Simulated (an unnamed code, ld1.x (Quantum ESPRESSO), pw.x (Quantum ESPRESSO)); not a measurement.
**From atom to crystal: TM potential for Ru**

- Element: ruthenium
- Generator: ld1.x (Quantum ESPRESSO) 7.5
- Type: norm-conserving Troullier–Martins (Kleinman–Bylander form)
- Functional: PBE
- Relativity: scalar-relativistic
- Frozen core: [Kr]
- Valence charge: 8
- Reference configuration: 4d7 5s0.5 5p0.5
- Partial waves: 5s (bound): rc 2.45 bohr; 4d (bound): rc 1.20 bohr; 5p (bound): rc 3.30 bohr
- Local potential: the p channel
- Core correction: a·sin(br)/r model core inside 1.00 bohr

Atomic tests: cutoffs needed: 70 Ry and 90 Ry (the cutoffs (Ry, on a coarse ladder) from which the occupation-weighted sum of valence levels, in a spherical-Bessel basis at the reference potential, stays within 10 and 1 mRy of its value at 400 Ry); ghost test: no extra level below or beside the all-electron valence levels (s, d, p, f tested) (spherical-Bessel basis up to 400 Ry, 20 bohr box); configuration tests: 1 of 7 tests not solved or not reliable.

Crystal test: bcc Ru in pw.x 7.5, no spin, 15³ k-points, Fermi–Dirac smearing 0.01 Ry, cutoffs 110/440 Ry. The reference is all-electron LAPW (unnamed code) with the same functional, mesh and smearing; V0 and B0 come from Birch–Murnaghan fits to the pressures at five volumes. Errors are pseudo minus all-electron; Δ is the rms difference of the E(V) curves that follow from these fits, minima aligned, over ±6 % about the mean V0. Mesh and smearing are coarse, so the numbers serve the comparison and aren't converged zero-temperature values; the lattice is a test structure that the element need not adopt.

All-electron: a0 = 3.056 Å (V0 = 14.28 Å³/atom), B0 = 274.2 GPa.

Problem. How far does the potential miss the all-electron equation of state?

Solution. mean pressure error (GPa): +44.60. The pressure does not cross zero within the volumes sampled, so no fit is given. The largest radius (3.30 bohr) exceeds half the bond length (2.50 bohr), so the spheres overlap, which is one possible source of error among others. This is a poor potential for the solid. Atomic configuration tests: 1 of 7 tests not solved or not reliable.

```
V (Å³/atom)  P all-electron (GPa)  P pseudo (GPa)
     13.482                 18.03           72.54
     13.837                  9.23           58.15
     14.192                  1.63           45.64
     14.547                 -4.93           34.76
     14.902                -10.59           25.28
```

Problem. At the middle volume, how do free energy and pressure move when the wave cutoff is lowered (ecutrho kept at four times it)?

Solution.

```
cutoff (Ry)  shift of F (meV/atom)  shift of P (GPa)
         50                 +547.6            -26.49
         66                  +74.8             -4.38
         88                   +4.5             -0.41
```

Input at the middle volume:

```
&control
  calculation='scf', prefix='x', pseudo_dir='./', outdir='./tmp', tstress=.true., disk_io='none'
/
&system
  ibrav=0, nat=1, ntyp=1, ecutwfc=110, ecutrho=440, nbnd=11,
  occupations='smearing', smearing='fd', degauss=0.01
/
&electrons
  conv_thr=1e-09, mixing_beta=0.4, electron_maxstep=70
/
ATOMIC_SPECIES
Ru 1.0 Ru.UPF
CELL_PARAMETERS angstrom
  -1.52520377 1.52520377 1.52520377
  1.52520377 -1.52520377 1.52520377
  1.52520377 1.52520377 -1.52520377
ATOMIC_POSITIONS crystal
Ru 0.0000 0.0000 0.0000
K_POINTS automatic
15 15 15 0 0 0
```

```bash
pw.x < Ru.scf.in > Ru.scf.out
```

Lines of the output:

```
Message from routine setup:
     using ibrav=0 with symmetry is DISCOURAGED, use correct ibrav instead
     lattice parameter (alat)  =       4.9921  a.u.
     unit-cell volume          =      95.7724 (a.u.)^3
     number of electrons       =         8.00
     number of Kohn-Sham states=           11
     kinetic-energy cutoff     =     110.0000  Ry
     charge density cutoff     =     440.0000  Ry
     scf convergence threshold =      1.0E-09
     Exchange-correlation= PBE
     number of k points=   120  Fermi-Dirac smearing, width (Ry)=  0.0100
     iteration #  1     ecut=   110.00 Ry     beta= 0.40
     total energy              =     -49.18907329 Ry
     estimated scf accuracy    <       0.11955861 Ry
     iteration #  2     ecut=   110.00 Ry     beta= 0.40
     total energy              =     -49.19883904 Ry
     estimated scf accuracy    <       0.00673612 Ry
     iteration #  3     ecut=   110.00 Ry     beta= 0.40
     total energy              =     -49.20013794 Ry
     estimated scf accuracy    <       0.00005476 Ry
     iteration #  4     ecut=   110.00 Ry     beta= 0.40
     total energy              =     -49.20014144 Ry
     estimated scf accuracy    <       0.00001237 Ry
     iteration #  5     ecut=   110.00 Ry     beta= 0.40
     total energy              =     -49.20014426 Ry
     estimated scf accuracy    <       0.00000061 Ry
     iteration #  6     ecut=   110.00 Ry     beta= 0.40
     total energy              =     -49.20014429 Ry
     estimated scf accuracy    <       0.00000006 Ry
     iteration #  7     ecut=   110.00 Ry     beta= 0.40
     the Fermi energy is    16.2426 ev
!    total energy              =     -49.20014430 Ry
     estimated scf accuracy    <          8.0E-11 Ry
     smearing contrib. (-TS)   =      -0.00886049 Ry
     The total energy is F=E-TS. E is the sum of the following terms:
     one-electron contribution =      14.34236073 Ry
     hartree contribution      =       2.30173548 Ry
     xc contribution           =     -25.43056184 Ry
     ewald contribution        =     -40.40481818 Ry
     convergence has been achieved in   7 iterations
          total   stress  (Ry/bohr**3)                   (kbar)     P=      456.38
     Message from routine punch:
     Nothing written, as per user request (disk_io='none')
```

The run at the middle volume (120 k-points, 7 iterations) took about 20 s on one core of a shared host (Neoverse-V2, 96 threads, 742 GiB, load 66).
